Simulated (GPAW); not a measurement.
# CrN (P-6m2) in GPAW: notebook

Aim: see how the results for CrN move with the level of theory and the settings. Levels: LDA+U, r2SCAN+U. Tasks: single point from a typed occupation.

Program: GPAW 26.7.0. These are calculated values, not measurements. Logs are shortened: lines on timing, memory, paths and dates and some standing lists are left out, and cuts for length are marked. The log counts tension as positive stress, the text compression.

### Step 1. Starting point

It takes space group P-6m2 (No. 187, hexagonal). The conventional cell has a = 2.896 Å, b = 2.896 Å, c = 2.827 Å, α = 90.00°, β = 90.00°, γ = 120.00°. Cr (site symmetry -6m2) has 6 N at 2.19 Å as nearest neighbours. Around N (site symmetry -6m2) lie 6 Cr at 2.19 Å.

The cell comes from a database or a generator and needn't be the stable form of this composition.

### Step 2. Single point from a typed occupation, LDA+U, collinear spin, ferromagnetic start

Contents of run.py:

```python
import numpy as np
from ase.io import read
from ase.units import Ha
from gpaw import PW
from gpaw.dft import DFT
from gpaw.hubbard import aoom

atoms = read('CrN.xyz')
atoms.set_initial_magnetic_moments([3.0, 0.0])

def hold(setup, l, U, n_smm):
    """Build the Hubbard potential of this atom from a typed occupation matrix."""
    free = setup.hubbard_u.calculate

    def calculate(setup, D_sii):
        energy, dH_sii = free(setup, D_sii)
        m = 2 * l + 1
        first = np.cumsum([0] + [2 * x + 1 for x in setup.l_j])
        blocks = [slice(first[j], first[j] + m) for j, x in enumerate(setup.l_j) if x == l]
        for s, n_mm in enumerate(n_smm):
            _, V_ii = aoom(D_sii[s], l, setup.l_j, setup.n_j, setup.N0_q)
            for i1 in blocks:
                for i2 in blocks:
                    V_ii[i1, i2] *= U / Ha / 2 * (np.eye(m) - 2 * np.array(n_mm))
            dH_sii[s] = V_ii
        return energy, dH_sii

    setup.hubbard_u.calculate = calculate
    return free

# occupation matrices [spin][m][m'] in real spherical harmonics, m = -l ... l
start = {
    0: [[[0.5156, -0.1651, -0.0602, -0.326, 0.3355],
         [-0.1651, 0.6928, 0.2759, -0.3, -0.1394],
         [-0.0602, 0.2759, 0.6422, 0.1826, 0.3416],
         [-0.326, -0.3, 0.1826, 0.6384, 0.0348],
         [0.3355, -0.1394, 0.3416, 0.0348, 0.511]],
        [[0.0, 0.0, 0.0, 0.0, 0.0],
         [0.0, 0.0, 0.0, 0.0, 0.0],
         [0.0, 0.0, 0.0, 0.0, 0.0],
         [0.0, 0.0, 0.0, 0.0, 0.0],
         [0.0, 0.0, 0.0, 0.0, 0.0]]],
}

dft = DFT(atoms,
          mode=PW(600),
          xc='LDA',
          kpts={'size': (7, 7, 7), 'gamma': True},
          occupations={'name': 'methfessel-paxton', 'order': 0, 'width': 0.05},
          setups={0: ':d,5.0'},
          nbands=16,
          convergence={'density': 0.0001, 'energy': 1e-05},
          maxiter=120,
          symmetry={'point_group': False},
          converge=False,
          txt='gpaw.txt')
free = {a: hold(dft.setups[a], l, 5, start[a]) for a, l in {0: 2}.items()}
dft.converge(steps=9)
for a, calculate in free.items():
    dft.setups[a].hubbard_u.calculate = calculate
dft.converge()
print(f'Energy: {dft.calculate_energy():.6f} eV')
print('Forces (eV/A):')
print(dft.calculate_forces().round(4))
print('Stress (eV/A^3):', dft.calculate_stress().round(6))
print('Moments:', dft.magmoms()[1][:, 2].round(3))
dft.write_converged()
dft.write_gpw_file('gs.gpw')
for a, l in {0: 2}.items():
    setup = dft.setups[a]
    for s, D_ii in enumerate(dft.density.D_asii[a]):
        n_mm = aoom(D_ii, l, setup.l_j, setup.n_j, setup.N0_q)[0]
        print(f'atom {a} spin {s} trace {n_mm.trace():.4f} eigenvalues', *np.linalg.eigvalsh(n_mm).round(3))
        np.savetxt(f'occupation-{a}-{s}.dat', n_mm, fmt='%8.4f')
```

Contents of CrN.xyz:

```xyz
2
Lattice="2.8962474667 0.0000000000 0.0000000000 -1.4481237334 2.5082238818 0.0000000000 0.0000000000 0.0000000000 2.8265940400" Properties=species:S:1:pos:R:3 pbc="T T T"
Cr     0.0000000000      0.0000000000      0.0000000000
N      1.4481237335      0.8360746272      1.4132970200
```

Potentials or basis: the program's PAW data sets (release 1.2.1) made for this functional, pw.

On the command line:

```bash
$ OMP_NUM_THREADS=1 python run.py
```

gpaw.txt:

```text
Diagonalizing LCAO Hamiltonian
Converting LCAO to pw mode

           N

       Cr

Atoms  # Å, Bohr magnetons
|   | symbol |        x |        y |        z |    initial magnetic moments |
|---|--------|----------|----------|----------|-----------------------------|
| 0 |     Cr | 0.000000 | 0.000000 | 0.000000 | ( 0.0000,  0.0000,  3.0000) |
| 1 |      N | 1.448124 | 0.836075 | 1.413297 | ( 0.0000,  0.0000,  0.0000) |

Unit cell  # Å
| periodic |         x |        y |        z |  lengths |     angles |
|----------|-----------|----------|----------|----------|------------|
|      yes |  2.896247 | 0.000000 | 0.000000 | 2.896247 |  90.000000 |
|      yes | -1.448124 | 2.508224 | 0.000000 | 2.896247 |  90.000000 |
|      yes |  0.000000 | 0.000000 | 2.826594 | 2.826594 | 120.000000 |

Number of symmetries: 1
Symmetry operations  # r_c * U_cc + t_c -> r_c
|   | kind |            matrix            |
|---|------|------------------------------|
| 0 |  E   |  1, 0, 0,  0, 1, 0,  0, 0, 1 |

BZ-sampling:
  Number of BZ points: 343
  Number of IBZ points: 172

  Monkhorst-Pack size: [7, 7, 7]
  Monkhorst-Pack shift: [0, 0, 0]

K-points  # in reciprocal-cell coordinates
|     |                                coordinates |     weight |
|-----|--------------------------------------------|------------|
|   0 | (  0.00000000,   0.00000000,   0.00000000) | 0.00291545 |
|   1 | (  0.00000000,   0.00000000,   0.14285714) | 0.00583090 |
|   2 | (  0.00000000,   0.00000000,   0.28571429) | 0.00583090 |
|   3 | (  0.00000000,   0.00000000,   0.42857143) | 0.00583090 |
|   4 | (  0.00000000,   0.14285714,  -0.42857143) | 0.00583090 |
|   5 | (  0.00000000,   0.14285714,  -0.28571429) | 0.00583090 |
|   6 | (  0.00000000,   0.14285714,  -0.14285714) | 0.00583090 |
|   7 | (  0.00000000,   0.14285714,   0.00000000) | 0.00583090 |
|   8 | (  0.00000000,   0.14285714,   0.14285714) | 0.00583090 |
|   9 | (  0.00000000,   0.14285714,   0.28571429) | 0.00583090 |
| ... |                                            |            |
| 171 | (  0.42857143,   0.42857143,   0.42857143) | 0.00583090 |

Plane wave coefficients: 692
Cutoff: 600.0 eV

Spin-components: 2 (collinear spins)
Bands:           16
Projectors:      11
Spin-degeneracy: 1
Datatype:        complex128

Parallelization:
  kpt:    1
  domain: 1
  band:   1

Density:
  Valence electrons: 11.0
  Components: 2
  Grid points: [18 18 16]
  Charge: 0.0  # |e|

Potential:
  Grid points: [18 18 16]

species:
  Cr:
    name:    Chromium
[... 90 lines left out ...]
|iter:   2| |  -20.067414 | -1.39 | -0.56 |  +2.9898|
|iter:   3| |-78551.824680 | +4.27 | -0.51 |  +3.2763|
|iter:   4| | -131.314251 | +1.26 | +1.31 |  +2.9889|
|iter:   5| |  -17.885312 | +1.50 | +0.15 |  +2.9601|
|iter:   6| |  -43.942774 | +0.11 | -0.47 |  +2.8730|
|iter:   7| |  -61.442151 | -0.45 | -0.47 |  +2.5184|
|iter:   8| |  -56.367364 | -0.62 | -0.54 |  +2.4010|
convergence criteria:
- Maximum integral of absolute [dens]ity change: 0.0001 electrons / valence electron
- Maximum [total energy] change in last 3 cyles: 1e-05 eV / valence electron
- Maximum integral of absolute [eigenst]ate change: 4e-08 eV^2 / valence electron
maximum number of iterations: 120

SCF iterations
|iter     | |      energy | eigst |  dens |  magmom |
|---------|-|-------------|-------|-------|---------|
|iter:   1| |  -67.319860 | -3.41 |       |  +1.9101|
|iter:   2| |  -69.395246 | -1.39 | -0.69 |  +1.8667|
|iter:   3| |  -90.095372 | -0.32 | -0.73 |  +1.6106|
|iter:   4| |393384.413415 | +4.96 | -0.49 | -86.9693|
|iter:   5| | -136.021970 | +2.30 | +1.42 |  +0.9600|
|iter:   6| | -132.153739 | +1.29 | -0.17 |  +0.6405|
|iter:   7| | -107.588822 | -0.06 | -0.50 |  +1.2214|
|iter:   8| | -128.485318 | -0.26 | -0.60 |  +0.4988|
|iter:   9| | -136.113896 | -0.69 | -0.78 |  -0.2998|
|iter:  10| | -136.816676 | -1.06 | -0.93 |  -0.4973|
|iter:  11| | -137.400944 | -2.13 | -1.08 |  -0.6875|
|iter:  12| | -137.462447 | -2.84 | -1.22 |  -0.6045|
|iter:  13| | -137.784922 | -2.20 | -1.30 |  -0.6689|
|iter:  14| | -137.776149 | -1.99 | -1.11 |  -0.6958|
|iter:  15| | -137.806631 | -2.77 | -1.28 |  -0.4895|
|iter:  16| | -137.815008 | -2.74 | -1.68 |  -0.1993|
|iter:  17| | -137.819105 | -3.20 | -1.78 |  -0.2009|
|iter:  18| | -137.824445 | -3.52 | -1.94 |  -0.0434|
|iter:  19| | -137.825232 | -3.42 | -2.10 |  +0.0202|
|iter:  20| | -137.825722 | -4.35 | -2.36 |  -0.0014|
|iter:  21| | -137.825951 | -4.39 | -2.57 |  +0.0249|
|iter:  22| | -137.826100 | -4.35 | -2.77 |  +0.0191|
|iter:  23| | -137.826129 | -4.92 | -3.09 |  +0.0002|
|iter:  24| | -137.826127c| -6.03 | -3.56 |  +0.0020|
|iter:  25| | -137.826125c| -6.98 | -3.77 |  -0.0008|
|iter:  26| | -137.826126c| -7.74c| -4.05c|  +0.0001|
SCF steps: 26
Energy contributions relative to reference atoms: (reference = -29997.557805)

Energy contributions:
  Kinetic:        -269.099441
  Coulomb:          -3.753567
  Zero:            171.210457
  External:          0.000000
  Xc:              -36.182367
  Entropy:          -0.002418
  Spinorbit:         0.000000
  ----------------------------
  Free energy:    -137.827335
  Extrapolated:   -137.826126

Forces  # eV/Ang
|        x |        y |        z |
|----------|----------|----------|
|  0.00000 |  0.00004 | -0.00001 |  # Cr   0
| -0.00002 | -0.00016 |  0.00001 |  # N    1

Stress tensor  # eV/Ang^3
|         x |         y |         z |
|-----------|-----------|-----------|
|  0.279338 | -0.000002 | -0.000001 |
| -0.000002 |  0.279347 | -0.000000 |
| -0.000001 | -0.000000 |  0.360536 |

Total magnetic moment: (0.000000, 0.000000, 0.000085)

Local magnetic moments
|        x |        y |        z |
|----------|----------|----------|
| 0.000000 | 0.000000 | 0.000113 |  # Cr   0
| 0.000000 | 0.000000 | 0.000020 |  # N    1

Fermi level: 5.277
Eigenvalues  # (at kpt = [0.000, 0.000, 0.000])
| band index |      eig [eV] | occ [0-1] |      eig [eV] | occ [0-1] |
|------------|---------------|-----------|---------------|-----------|
|          0 |       -74.732 |     1.000 |       -74.732 |     1.000 |
|          1 |        -8.677 |     1.000 |        -8.677 |     1.000 |
|          2 |         2.089 |     1.000 |         2.089 |     1.000 |
|          3 |         3.611 |     1.000 |         3.611 |     1.000 |
|          4 |         3.611 |     1.000 |         3.611 |     1.000 |
|          5 |         6.657 |     0.000 |         6.657 |     0.000 |
|          6 |         6.657 |     0.000 |         6.657 |     0.000 |
|          7 |         8.408 |     0.000 |         8.408 |     0.000 |
|          8 |        13.370 |     0.000 |        13.370 |     0.000 |
|          9 |        16.821 |     0.000 |        16.821 |     0.000 |
|         10 |        24.083 |     0.000 |        24.083 |     0.000 |
|         11 |        24.083 |     0.000 |        24.083 |     0.000 |
|         12 |        27.354 |     0.000 |        27.354 |     0.000 |
|        ... |               |           |               |           |
|         15 |        31.366 |     0.000 |        31.366 |     0.000 |

No gap
No difference between direct/indirect transitions
Writing to gs.gpw (mode='')

  __  _  _
 | _ |_)|_||  |
 |__||  | ||/\| - 26.7.0

Input parameters:
  mode=PW(ecut=600.0),
  convergence={'density': 0.0001, 'energy': 1e-05},
  kpts=MonkhorstPack(size=(7, 7, 7), gamma=True),
  maxiter=120,
  nbands=16,
  occupations=Occupations(name='methfessel-paxton', order=0, width=0.05),
  setups={0: ':d,5.0'},
  symmetry=Symmetry(point_group=False),
  xc=XC(name='LDA')
# Writing to gs.gpw (mode='')
```

Wall time 7.5 min (1 thread of Intel Xeon at 2.50GHz (Skylake/Cascade Lake), shared host); peak memory 0.22 GiB.

Results:

| Item | Value |
| --- | --- |
| Free energy | -137.8273 eV |
| Pressure | -49.1 GPa |
| Band gap on the k mesh | none (metal or under the smearing width) |
| Net moment | 0.00 μB per cell |

Stress tensor (GPa, compression positive):
```
-44.75   0.00   0.00
  0.00 -44.76   0.00
  0.00   0.00 -57.76
```

Levels at points of the mesh, in eV from the Fermi level:
Spin up:
```tsv
k point	band 2	band 3	band 4	band 5	band 6	band 7	band 8	band 9
(0.00, 0.00, 0.00)	-13.95	-3.19	-1.67	-1.67	1.38	1.38	3.13	8.09
```
Spin down:
```
           k point  band 3  band 4  band 5  band 6  band 7  band 8
(0.00, 0.00, 0.00)   -3.19   -1.67   -1.67    1.38    1.38    3.13
```

Eigenvalues of the final occupation matrices:
| site | spin | trace | eigenvalues |
| --- | --- | --- | --- |
| atom 1  | 1 | 0.04 | 0.01 0.01 0.01 0.01 0.01 |
| atom 1  | 2 | 0.04 | 0.01 0.01 0.01 0.01 0.01 |

Caveat: the cutoff is short for stress and forces, so pressures can be off by a GPa or more; the occupation matrix was held by a function in the script for the first cycles and then freed; the end state hangs on it; the starting moments collapsed, and a magnetic state may lie lower; the pressure on the cell as given is tens of GPa. The state reached can hang on the start; a lower one may exist.

### Step 3. Single point from a typed occupation, LDA+U, collinear spin, ferromagnetic start

run.py: that of step 2 with these lines changed.

```diff
@@ -34,7 +34,7 @@
 start = {
-    0: [[[0.5156, -0.1651, -0.0602, -0.326, 0.3355],
-         [-0.1651, 0.6928, 0.2759, -0.3, -0.1394],
-         [-0.0602, 0.2759, 0.6422, 0.1826, 0.3416],
-         [-0.326, -0.3, 0.1826, 0.6384, 0.0348],
-         [0.3355, -0.1394, 0.3416, 0.0348, 0.511]],
+    0: [[[0.8413, -0.0188, 0.2393, 0.2342, 0.1449],
+         [-0.0188, 0.366, -0.2776, 0.3745, -0.12],
+         [0.2393, -0.2776, 0.491, -0.1853, -0.285],
+         [0.2342, 0.3745, -0.1853, 0.4639, -0.1387],
+         [0.1449, -0.12, -0.285, -0.1387, 0.8378]],
         [[0.0, 0.0, 0.0, 0.0, 0.0],
@@ -59,3 +59,3 @@
 free = {a: hold(dft.setups[a], l, 5, start[a]) for a, l in {0: 2}.items()}
-dft.converge(steps=9)
+dft.converge(steps=16)
 for a, calculate in free.items():
```

CrN.xyz is that of step 2.

Potentials or basis: the program's PAW data sets (release 1.2.1) made for this functional, pw.

On the command line:

```bash
$ OMP_NUM_THREADS=1 python run.py
```

gpaw.txt:

```text
Diagonalizing LCAO Hamiltonian
Converting LCAO to pw mode

           N

       Cr

Atoms  # Å, Bohr magnetons
|   | symbol |        x |        y |        z |    initial magnetic moments |
|---|--------|----------|----------|----------|-----------------------------|
| 0 |     Cr | 0.000000 | 0.000000 | 0.000000 | ( 0.0000,  0.0000,  3.0000) |
| 1 |      N | 1.448124 | 0.836075 | 1.413297 | ( 0.0000,  0.0000,  0.0000) |

Unit cell  # Å
| periodic |         x |        y |        z |  lengths |     angles |
|----------|-----------|----------|----------|----------|------------|
|      yes |  2.896247 | 0.000000 | 0.000000 | 2.896247 |  90.000000 |
|      yes | -1.448124 | 2.508224 | 0.000000 | 2.896247 |  90.000000 |
|      yes |  0.000000 | 0.000000 | 2.826594 | 2.826594 | 120.000000 |

Number of symmetries: 1
Symmetry operations  # r_c * U_cc + t_c -> r_c
|   | kind |            matrix            |
[... 220 lines left out ...]
Eigenvalues  # (at kpt = [0.000, 0.000, 0.000])
| band index |      eig [eV] | occ [0-1] |      eig [eV] | occ [0-1] |
|------------|---------------|-----------|---------------|-----------|
|          0 |       -74.733 |     1.000 |       -74.732 |     1.000 |
|          1 |        -8.677 |     1.000 |        -8.677 |     1.000 |
|          2 |         2.089 |     1.000 |         2.089 |     1.000 |
|          3 |         3.611 |     1.000 |         3.611 |     1.000 |
|          4 |         3.611 |     1.000 |         3.611 |     1.000 |
|          5 |         6.657 |     0.000 |         6.657 |     0.000 |
|          6 |         6.657 |     0.000 |         6.657 |     0.000 |
|          7 |         8.408 |     0.000 |         8.408 |     0.000 |
|          8 |        13.370 |     0.000 |        13.370 |     0.000 |
|          9 |        16.821 |     0.000 |        16.821 |     0.000 |
|         10 |        24.083 |     0.000 |        24.083 |     0.000 |
|         11 |        24.083 |     0.000 |        24.083 |     0.000 |
|         12 |        27.354 |     0.000 |        27.354 |     0.000 |
|        ... |               |           |               |           |
|         15 |        31.366 |     0.000 |        31.366 |     0.000 |

No gap
No difference between direct/indirect transitions
Writing to gs.gpw (mode='')

  __  _  _
 | _ |_)|_||  |
 |__||  | ||/\| - 26.7.0

Input parameters:
  mode=PW(ecut=600.0),
  convergence={'density': 0.0001, 'energy': 1e-05},
  kpts=MonkhorstPack(size=(7, 7, 7), gamma=True),
  maxiter=120,
  nbands=16,
  occupations=Occupations(name='methfessel-paxton', order=0, width=0.05),
  setups={0: ':d,5.0'},
  symmetry=Symmetry(point_group=False),
  xc=XC(name='LDA')
# Writing to gs.gpw (mode='')
```

stdout:

```text
Energy: -137.826126 eV
Forces (eV/A):
[[ 0. -0.  0.]
 [-0. -0. -0.]]
Stress (eV/A^3): [ 2.79408e-01  2.79409e-01  3.60601e-01 -1.00000e-06  1.00000e-06
 -1.00000e-06]
Moments: [0. 0.]
atom 0 spin 0 trace 0.0447 eigenvalues 0.005 0.006 0.006 0.014 0.014
atom 0 spin 1 trace 0.0447 eigenvalues 0.005 0.006 0.006 0.014 0.014
```

occupation-0-0.dat:

```text
  0.0058   0.0000   0.0000   0.0000   0.0000
  0.0000   0.0141  -0.0000   0.0000  -0.0000
  0.0000  -0.0000   0.0051  -0.0000  -0.0000
  0.0000   0.0000  -0.0000   0.0141  -0.0000
  0.0000  -0.0000  -0.0000  -0.0000   0.0058
```

Run time: 7.7 min. Hardware: 1 thread of Intel Xeon at 2.50GHz (Skylake/Cascade Lake), shared host; peak memory 0.22 GiB.

What came out:

* Free energy: -137.8273 eV
* Pressure: -49.1 GPa
* Band gap on the k mesh: none (metal or under the smearing width)
* Net moment: 0.00 μB per cell

Levels at points of the mesh, in eV from the Fermi level:
Spin up:
| k point | band 3 | band 4 | band 5 | band 6 | band 7 | band 8 |
| --- | --- | --- | --- | --- | --- | --- |
| (0.00, 0.00, 0.00) | -3.19 | -1.67 | -1.67 | 1.38 | 1.38 | 3.13 |
Spin down:
```csv
k point,band 2,band 3,band 4,band 5,band 6,band 7,band 8,band 9
"(0.00, 0.00, 0.00)",-13.95,-3.19,-1.67,-1.67,1.38,1.38,3.13,8.09
```

Eigenvalues of the final occupation matrices:
```
   site  spin  trace               eigenvalues
atom 1      1   0.04  0.01 0.01 0.01 0.01 0.01
atom 1      2   0.04  0.01 0.01 0.01 0.01 0.01
```

Caveat: the cutoff is short for stress and forces, so pressures can be off by a GPa or more; the occupation matrix was held by a function in the script for the first cycles and then freed; the end state hangs on it; the starting moments collapsed, and a magnetic state may lie lower; the pressure on the cell as given is tens of GPa.

(Part 1 of 2 ends here.)
